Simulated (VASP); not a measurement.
# SrTe (Pm-3m) in VASP: a series of runs, part 2 of 2

VASP 6.6.1. The steps go on from the part before.

## Step 3: Single point, PBEsol

This run uses another cell than the first one, of 31.72 Å³/atom, 0.980 times its volume.

INCAR

```
SYSTEM = SrTe
  PREC = Accurate
  ENCUT = 520
  EDIFF = 1E-7
  ISMEAR = 0
  SIGMA = 0.05
  LREAL = .False.
  LASPH = .True.
  NELM = 80
  ALGO = Normal
  ISIF = 2
  LWAVE = .False.
  LCHARG = .True.
  GGA = PS
  LELF = .True.
  LVHAR = .True.
  NBANDS = 15
```

KPOINTS

```
Automatic mesh
0
Gamma
  8 8 8
  0 0 0
```

POSCAR

```
SrTe
1.0
    3.9881624545      0.0000000000      0.0000000000
    0.0000000000      3.9881624545      0.0000000000
    0.0000000000      0.0000000000      3.9881624545
Sr Te
1 1
Direct
    0.0000000000      0.0000000000      0.0000000000
    0.5000000000      0.5000000000      0.5000000000
```

Potentials or basis: VASP PAW PBE potentials, release 64 (Sr_sv, Te).

Command:

```bash
cat potpaw_PBE.64/Sr_sv/POTCAR potpaw_PBE.64/Te/POTCAR > POTCAR
mpirun -np 1 vasp_std > vasp.out
```

OUTCAR:

```text
SYSTEM = SrTe
   PREC = Accurate
   ENCUT = 520
   EDIFF = 1E-7
   ISMEAR = 0
   LREAL = .False.
   LASPH = .True.
   NELM = 80
   ISIF = 2
   GGA = PS

 ion  position               nearest neighbor table
   1  0.000  0.000  0.000-   2 3.45   2 3.45   2 3.45   2 3.45   2 3.45   2 3.45   2 3.45   2 3.45

   2  0.500  0.500  0.500-   1 3.45   1 3.45   1 3.45   1 3.45   1 3.45   1 3.45   1 3.45   1 3.45

  LATTYP: Found a simple cubic cell.
 ALAT       =     3.9881624545

  Lattice vectors:

 A1 = (   3.9881624545,   0.0000000000,   0.0000000000)
 A2 = (   0.0000000000,   3.9881624545,   0.0000000000)
 A3 = (   0.0000000000,   0.0000000000,   3.9881624545)

Analysis of symmetry for initial positions (statically):
=====================================================================
 Subroutine PRICEL returns:
 Original cell was already a primitive cell.

 Routine SETGRP: Setting up the symmetry group for a
 simple cubic supercell.

 Subroutine GETGRP returns: Found 48 space group operations
 (whereof 48 operations were pure point group operations)
 out of a pool of 48 trial point group operations.

The static configuration has the point symmetry O_h .

Analysis of symmetry for dynamics (positions and initial velocities):
=====================================================================
 Subroutine PRICEL returns:
 Original cell was already a primitive cell.

 Routine SETGRP: Setting up the symmetry group for a
 simple cubic supercell.

 Subroutine GETGRP returns: Found 48 space group operations
 (whereof 48 operations were pure point group operations)
 out of a pool of 48 trial point group operations.

The dynamic configuration has the point symmetry O_h .

 Subroutine INISYM returns: Found 48 space group operations
 (whereof 48 operations are pure point group operations),
 and found     1 'primitive' translations

----------------------------------------------------------------------------------------

                                     Primitive cell

  volume of cell :      63.4335

[... 114 lines left out ...]
   LHFCALC =     F    Hartree Fock is set to
   AEXX    =    0.0000 exact exchange contribution
   IVDW    =     0    specifies the selected vdW correction
   LEPSILON=     F    determine dielectric tensor
   LRPA    =     F    only Hartree local field effects (RPA)
 non-spin polarized calculation
 Gauss-broadening in eV      SIGMA  =   0.05
  energy-cutoff  :      520.00
  volume of cell :       63.43
 maximum number of plane-waves:      1743
 NGX is ok and might be reduce to    30
   NGX = 15   NGY = 15   NGZ = 15

 number of electron      16.0000000 magnetization

 Free energy of the ion-electron system (eV)
  ---------------------------------------------------
  ext. energy  EPLUGINS =         0.00000000
  ---------------------------------------------------
  free energy    TOTEN  =        -8.40629509 eV

  energy without entropy =       -8.40629414  energy(sigma->0) =       -8.40629461

 E-fermi :   5.1898     XC(G=0):  -9.3974

 val. band max:        5.0688347725   @ k =   0.5000   0.5000   0.0000
 cond. band min:       5.3107410107   @ k =   0.5000   0.5000   0.0000
 fundamental gap:      0.2419062382
 Fermi energy:         5.1897878181

 k-point     1 :       0.0000    0.0000    0.0000
  band No.  band energies     occupation
      1     -30.7541      2.00000
      2     -12.7065      2.00000
      3     -12.7065      2.00000
      4     -12.7065      2.00000
      5      -6.3675      2.00000
      6       4.2868      2.00000
      7       4.2868      2.00000
      8       4.2868      2.00000
      9       5.6771      0.00000
     10       5.6771      0.00000
     11       7.0056      0.00000
     12       9.7907      0.00000
     13       9.7907      0.00000
     14       9.7907      0.00000
[... 401 lines left out ...]
      2     -12.9139      2.00000
      3     -12.8713      2.00000
      4     -12.6935      2.00000
      5      -5.3272      2.00000
      6       1.5474      2.00000
      7       2.0190      2.00000
      8       4.0731      2.00000
      9       5.9651      0.00000
     10       8.0846      0.00000
     11       8.1026      0.00000
     12       9.3605      0.00000
     13      10.7007      0.00000
     14      11.4639      0.00000
     15      12.5354      0.00000

 [... further k-points ...]
[... 5 lines left out ...]
  --------------------------------------------------------------------------------------
  -------------------------------------------------------------------------------------
  Total        0.3995503      0.3995503      0.3995503      0.0000000      0.0000000     -0.0000000
  in kB       10.0916799     10.0916799     10.0916799      0.0000000      0.0000000     -0.0000000
  external PRESSURE =      10.0916799 kB  Pullay stress =       0.0000000 kB

 VOLUME and BASIS-vectors are now :
 -----------------------------------------------------------------------------
  energy-cutoff  :      520.00
  volume of cell :       63.43
      direct lattice vectors                 reciprocal lattice vectors
     3.988162454  0.000000000  0.000000000     0.250742043  0.000000000  0.000000000
     0.000000000  3.988162454  0.000000000     0.000000000  0.250742043  0.000000000
     0.000000000  0.000000000  3.988162454     0.000000000  0.000000000  0.250742043

 POSITION                                       TOTAL-FORCE (eV/Angst)
 -----------------------------------------------------------------------------------
      0.00000      0.00000      0.00000         0.000000      0.000000      0.000000
      1.99408      1.99408      1.99408         0.000000      0.000000      0.000000
 -----------------------------------------------------------------------------------
    total drift:                                0.000000     -0.000000     -0.000000

  FREE ENERGIE OF THE ION-ELECTRON SYSTEM (eV)
  ---------------------------------------------------
  free  energy   TOTEN  =        -8.4062950890 eV

  energy  without entropy=       -8.4062941387  energy(sigma->0) =       -8.40629461
```

Run time: 19 s. Hardware: 1 thread of AMD EPYC 9R45 (Zen 5), shared host; peak memory 0.16 GiB.

Results:

```yaml
Free_energy: -8.4063 eV
Pressure: 1.0 GPa
Band_gap_on_the_k_mesh: 0.24 eV, direct
```

Caveat: the PAW data sets were made with another functional, which shifts forces and pressure a little; spin-orbit coupling is left out, which moves the levels of the heavy elements. A k mesh can miss the band edges.

## Step 4: Single point, PBEsol

This run uses another cell than the first one, of 31.89 Å³/atom, 0.986 times its volume.

INCAR

```
SYSTEM = SrTe
PREC = Accurate
ENCUT = 520
EDIFF = 1E-6
ISMEAR = 0
SIGMA = 0.05
LREAL = .FALSE.
LASPH = .TRUE.
NELM = 60
ALGO = Normal
ISIF = 2
LWAVE = .FALSE.
LCHARG = .FALSE.
GGA = PS
NBANDS = 15
```

KPOINTS

```
Automatic mesh
0
G
  8 8 8
  0 0 0
```

POSCAR

```
SrTe
1.0
    3.9954167308      0.0000000000      0.0000000000
    0.0000000000      3.9954167308      0.0000000000
    0.0000000000      0.0000000000      3.9954167308
Sr Te
1 1
Direct
    0.0000000000      0.0000000000      0.0000000000
    0.5000000000      0.5000000000      0.5000000000
```

Potentials or basis: VASP PAW PBE potentials, release 64 (Sr_sv, Te).

Command:

```bash
cat potpaw_PBE.64/Sr_sv/POTCAR potpaw_PBE.64/Te/POTCAR > POTCAR
mpirun -np 1 vasp_std > vasp.out
```

OUTCAR:

```text
SYSTEM = SrTe
   PREC = Accurate
   ENCUT = 520
   EDIFF = 1E-6
   ISMEAR = 0
   LREAL = .FALSE.
   LASPH = .TRUE.
   NELM = 60
   ISIF = 2
   GGA = PS

 ion  position               nearest neighbor table
   1  0.000  0.000  0.000-   2 3.46   2 3.46   2 3.46   2 3.46   2 3.46   2 3.46   2 3.46   2 3.46

   2  0.500  0.500  0.500-   1 3.46   1 3.46   1 3.46   1 3.46   1 3.46   1 3.46   1 3.46   1 3.46

  LATTYP: Found a simple cubic cell.
 ALAT       =     3.9954167308

  Lattice vectors:

 A1 = (   3.9954167308,   0.0000000000,   0.0000000000)
 A2 = (   0.0000000000,   3.9954167308,   0.0000000000)
 A3 = (   0.0000000000,   0.0000000000,   3.9954167308)

Analysis of symmetry for initial positions (statically):
=====================================================================
 Subroutine PRICEL returns:
 Original cell was already a primitive cell.

 Routine SETGRP: Setting up the symmetry group for a
 simple cubic supercell.

 Subroutine GETGRP returns: Found 48 space group operations
 (whereof 48 operations were pure point group operations)
 out of a pool of 48 trial point group operations.

The static configuration has the point symmetry O_h .

Analysis of symmetry for dynamics (positions and initial velocities):
=====================================================================
 Subroutine PRICEL returns:
 Original cell was already a primitive cell.

 Routine SETGRP: Setting up the symmetry group for a
 simple cubic supercell.

 Subroutine GETGRP returns: Found 48 space group operations
 (whereof 48 operations were pure point group operations)
 out of a pool of 48 trial point group operations.

The dynamic configuration has the point symmetry O_h .

 Subroutine INISYM returns: Found 48 space group operations
 (whereof 48 operations are pure point group operations),
 and found     1 'primitive' translations

----------------------------------------------------------------------------------------

                                     Primitive cell

  volume of cell :      63.7803

[... 114 lines left out ...]
   LHFCALC =     F    Hartree Fock is set to
   AEXX    =    0.0000 exact exchange contribution
   IVDW    =     0    specifies the selected vdW correction
   LEPSILON=     F    determine dielectric tensor
   LRPA    =     F    only Hartree local field effects (RPA)
 non-spin polarized calculation
 Gauss-broadening in eV      SIGMA  =   0.05
  energy-cutoff  :      520.00
  volume of cell :       63.78
 maximum number of plane-waves:      1747
 NGX is ok and might be reduce to    30
   NGX = 15   NGY = 15   NGZ = 15

 number of electron      16.0000001 magnetization

 Free energy of the ion-electron system (eV)
  ---------------------------------------------------
  ext. energy  EPLUGINS =         0.00000000
  ---------------------------------------------------
  free energy    TOTEN  =        -8.40824247 eV

  energy without entropy =       -8.40824193  energy(sigma->0) =       -8.40824220

 E-fermi :   5.1435     XC(G=0):  -9.3747

 val. band max:        5.0167097468   @ k =   0.5000   0.5000   0.0000
 cond. band min:       5.2702266128   @ k =   0.5000   0.5000   0.0000
 fundamental gap:      0.2535168660
 Fermi energy:         5.1434681798

 k-point     1 :       0.0000    0.0000    0.0000
  band No.  band energies     occupation
      1     -30.8091      2.00000
      2     -12.7609      2.00000
      3     -12.7609      2.00000
      4     -12.7609      2.00000
      5      -6.3926      2.00000
      6       4.2389      2.00000
      7       4.2389      2.00000
      8       4.2389      2.00000
      9       5.6445      0.00000
     10       5.6445      0.00000
     11       6.9239      0.00000
     12       9.7342      0.00000
     13       9.7342      0.00000
     14       9.7342      0.00000
[... 401 lines left out ...]
      2     -12.9642      2.00000
      3     -12.9226      2.00000
      4     -12.7483      2.00000
      5      -5.3636      2.00000
      6       1.5165      2.00000
      7       1.9863      2.00000
      8       4.0289      2.00000
      9       5.9219      0.00000
     10       8.0374      0.00000
     11       8.0539      0.00000
     12       9.2953      0.00000
     13      10.6343      0.00000
     14      11.3926      0.00000
     15      12.4601      0.00000

 [... further k-points ...]
[... 5 lines left out ...]
  --------------------------------------------------------------------------------------
  -------------------------------------------------------------------------------------
  Total        0.3116505      0.3116505      0.3116505      0.0000000      0.0000000     -0.0000000
  in kB        7.8287459      7.8287459      7.8287459      0.0000000      0.0000000     -0.0000000
  external PRESSURE =       7.8287459 kB  Pullay stress =       0.0000000 kB

 VOLUME and BASIS-vectors are now :
 -----------------------------------------------------------------------------
  energy-cutoff  :      520.00
  volume of cell :       63.78
      direct lattice vectors                 reciprocal lattice vectors
     3.995416731  0.000000000  0.000000000     0.250286783  0.000000000  0.000000000
     0.000000000  3.995416731  0.000000000     0.000000000  0.250286783  0.000000000
     0.000000000  0.000000000  3.995416731     0.000000000  0.000000000  0.250286783

 POSITION                                       TOTAL-FORCE (eV/Angst)
 -----------------------------------------------------------------------------------
      0.00000      0.00000      0.00000         0.000000      0.000000      0.000000
      1.99771      1.99771      1.99771         0.000000      0.000000      0.000000
 -----------------------------------------------------------------------------------
    total drift:                               -0.000000     -0.000000     -0.000000

  FREE ENERGIE OF THE ION-ELECTRON SYSTEM (eV)
  ---------------------------------------------------
  free  energy   TOTEN  =        -8.4082424670 eV

  energy  without entropy=       -8.4082419324  energy(sigma->0) =       -8.40824220
```

OSZICAR:

```text
N       E                     dE             d eps       ncg     rms          rms(c)
DAV:   1     0.591705710131E+02    0.59171E+02   -0.69476E+03  1050   0.944E+02
DAV:   2    -0.534602542119E+01   -0.64517E+02   -0.60192E+02  1428   0.175E+02
DAV:   3    -0.843893737212E+01   -0.30929E+01   -0.30733E+01  1550   0.327E+01
DAV:   4    -0.853042535161E+01   -0.91488E-01   -0.91475E-01  1405   0.538E+00
DAV:   5    -0.853142802894E+01   -0.10027E-02   -0.10027E-02  1486   0.553E-01    0.148E+01
DAV:   6    -0.842455612682E+01    0.10687E+00   -0.83345E-02  1267   0.197E+00    0.902E+00
DAV:   7    -0.841013393330E+01    0.14422E-01   -0.12381E-01  1355   0.251E+00    0.107E+00
DAV:   8    -0.840813352982E+01    0.20004E-02   -0.27649E-02  1150   0.807E-01    0.543E-01
DAV:   9    -0.840815060068E+01   -0.17071E-04   -0.90545E-04  1358   0.234E-01    0.397E-01
DAV:  10    -0.840824422348E+01   -0.93623E-04   -0.12888E-04  1163   0.726E-02    0.739E-02
DAV:  11    -0.840824209823E+01    0.21253E-05   -0.17519E-05  1402   0.228E-02    0.460E-02
DAV:  12    -0.840824246698E+01   -0.36876E-06   -0.12325E-06   989   0.542E-03
   1 F= -.84082425E+01 E0= -.84082422E+01  d E =-.534602E-06
```

stdout:

```text
POSCAR found type information on POSCAR SrTe
 POSCAR found :  2 types and       2 ions
 scaLAPACK will be used
 -----------------------------------------------------------------------------
|                                                                             |
|                                                                             |
|     You enforced a specific xc type in the INCAR file but a different       |
|     I HOPE YOU KNOW WHAT YOU ARE DOING!                                     |
|                                                                             |
 -----------------------------------------------------------------------------

 LDA part: xc-table for (Slater+PW92), standard interpolation
 POSCAR, INCAR and KPOINTS ok, starting setup
 FFT: planning ... GRIDC
 FFT: planning ... GRID_SOFT
 FFT: planning ... GRID
 WAVECAR not read
 entering main loop
```

Wall time 16 s (1 thread of AMD EPYC 9R45 (Zen 5), shared host); peak memory 0.15 GiB.

Results:

```
Free energy            : -8.4082 eV
Pressure               : 0.8 GPa
Band gap on the k mesh : 0.25 eV, direct
```

Caveat: the PAW data sets were made with another functional, which shifts forces and pressure a little; spin-orbit coupling is left out, which moves the levels of the heavy elements.

## Step 5: Summary

```tsv
cell	gap on the mesh (eV)	pressure (GPa)
Pm-3m, 32.36 Å³/atom	0.28	0.2
Pm-3m, 31.72 Å³/atom	0.24	1.0
Pm-3m, 31.89 Å³/atom	0.25	0.8
```

Alike in all rows: task single point; level PBEsol; potentials or basis VASP PAW PBE potentials, release 64 (Sr_sv, Te); no spin polarisation; k mesh 8 × 8 × 8; cutoff (eV) 520; smearing gaussian 0.05 eV.

On the cell as given the gap runs from 0.24 eV (PBEsol) to 0.28 eV (PBEsol).

Caveats: the PAW data sets were made with another functional, which shifts forces and pressure a little; spin-orbit coupling is left out, which moves the levels of the heavy elements.

Absolute energies hang on the potentials; compare differences alone.
